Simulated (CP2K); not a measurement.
Settings test, CP2K on Na$_{3}$P

Simulated with CP2K 2026.2. This is a test of settings. The cell was built from a prototype and was relaxed with r2SCAN in plane waves (unnamed code). Not every such cell is a known phase. All runs are without spin polarisation.

It is cubic, Fm-3m (No. 225); conventional cell a = 6.916 Å, 20.68 Å³ an atom. Around Na lie 4 Na at 2.99 Å and 4 P at 2.99 Å; around Na lie 8 Na at 2.99 Å and 6 P at 3.46 Å; around P lie 14 Na at 2.99–3.46 Å.

The base run uses PBE in the SZV-MOLOPT-SR basis.

```
&GLOBAL
 PROJECT run
 RUN_TYPE ENERGY_FORCE
 PRINT_LEVEL LOW
&END GLOBAL
&FORCE_EVAL
 METHOD QS
 STRESS_TENSOR ANALYTICAL
 &DFT
  BASIS_SET_FILE_NAME BASIS_MOLOPT
  POTENTIAL_FILE_NAME GTH_POTENTIALS
  &QS
   EXTRAPOLATION USE_GUESS
  &END QS
  &MGRID
   CUTOFF 700
   REL_CUTOFF 50
  &END MGRID
  &XC
   &XC_FUNCTIONAL PBE
   &END XC_FUNCTIONAL
  &END XC
  &KPOINTS
   SCHEME MONKHORST-PACK 5 5 5
   SYMMETRY F
   FULL_GRID F
  &END KPOINTS
  &SCF
   ADDED_MOS 10
   EPS_SCF 1e-6
   MAX_SCF 80
   &DIAGONALIZATION
   &END DIAGONALIZATION
   &MIXING
    METHOD BROYDEN_MIXING
    ALPHA 0.3
   &END MIXING
   &SMEAR
    METHOD FERMI_DIRAC
    ELECTRONIC_TEMPERATURE [K] 232
   &END SMEAR
   &PRINT
    &ITERATION_INFO
    &END ITERATION_INFO
   &END PRINT
  &END SCF
  &PRINT
   &BAND_STRUCTURE
    FILE_NAME bands.bs
    ADDED_MOS 6
    &KPOINT_SET
     UNITS B_VECTOR
     SPECIAL_POINT 0.00000000 0.00000000 0.00000000
     NPOINTS 0
    &END KPOINT_SET
    &KPOINT_SET
     UNITS B_VECTOR
     SPECIAL_POINT 0.50000000 0.00000000 0.50000000
     NPOINTS 0
    &END KPOINT_SET
    &KPOINT_SET
     UNITS B_VECTOR
     SPECIAL_POINT 0.62500000 0.25000000 0.62500000
     NPOINTS 0
    &END KPOINT_SET
    &KPOINT_SET
     UNITS B_VECTOR
     SPECIAL_POINT 0.37500000 0.37500000 0.75000000
     NPOINTS 0
    &END KPOINT_SET
    &KPOINT_SET
     UNITS B_VECTOR
     SPECIAL_POINT 0.50000000 0.50000000 0.50000000
     NPOINTS 0
    &END KPOINT_SET
    &KPOINT_SET
     UNITS B_VECTOR
     SPECIAL_POINT 0.50000000 0.25000000 0.75000000
     NPOINTS 0
    &END KPOINT_SET
   &END BAND_STRUCTURE
  &END PRINT
 &END DFT
 &SUBSYS
  &CELL
   A 4.89052292 0.00000000 0.00000000
   B 2.44526146 4.23531708 0.00000000
   C 2.44526146 1.41177236 3.99309524
  &END CELL
  &COORD
   SCALED
   Na 0.25000000 0.25000000 0.25000000
   Na 0.75000000 0.75000000 0.75000000
   Na 0.50000000 0.50000000 0.50000000
   P -0.00000000 0.00000000 0.00000000
  &END COORD
  &KIND Na
   BASIS_SET SZV-MOLOPT-SR-GTH
   POTENTIAL GTH-PBE
  &END KIND
  &KIND P
   BASIS_SET SZV-MOLOPT-SR-GTH
   POTENTIAL GTH-PBE
  &END KIND
 &END SUBSYS
 &PRINT
  &STRESS_TENSOR
  &END STRESS_TENSOR
  &FORCES
  &END FORCES
 &END PRINT
&END FORCE_EVAL
```

Command: `cp2k.psmp -i run.inp`. It took 14 s on 2 threads of Arm Neoverse V1 (shared host), peak memory 0.42 GiB.

It converged with no gap (an overlap of 0.24 eV at the points read) and a pressure of 2.98 GPa (positive in compression). Pressures on CP2K's grid carry noise of some tenths of a GPa.

Each further run moved one setting: CUTOFF (density grid cutoff in Ry); XC_FUNCTIONAL (functional, with the PBE potentials kept); REL_CUTOFF (grid cutoff relative to the Gaussians, in Ry); ELECTRONIC_TEMPERATURE (smearing temperature in K); KPOINTS (Monkhorst-Pack mesh). Changes are from the base run, which isn't itself converged in every setting; energies of another Hamiltonian, functional, basis or charge aren't compared, and those at a high electronic temperature are mostly its entropy term. CP2K's gap is over the listed points.

| setting | how it ended | gap change (eV) | energy change (meV/atom) | pressure change (GPa) | time (s) |
| --- | --- | --- | --- | --- | --- |
| CUTOFF = 120 | converged | -0.04 | 4250.5 | -137.90 | 7.3 |
| XC_FUNCTIONAL = BLYP | converged | 0.07 | – | -0.09 | 9.2 |
| REL_CUTOFF = 30 | converged | 0.00 | -0.9 | 0.06 | 9.2 |
| ELECTRONIC_TEMPERATURE = 50 | converged | 0.00 | 0.1 | -0.01 | 9.8 |
| KPOINTS = 2x2x2 | converged | -0.29 | 70.1 | -0.34 | 9.5 |
| ELECTRONIC_TEMPERATURE = 20000 (poor on purpose) | converged | 0.39 | -1136.9 | 11.12 | 9.7 |

REL_CUTOFF = 30 changes nothing that matters here. ELECTRONIC_TEMPERATURE = 50 changes nothing that matters here.
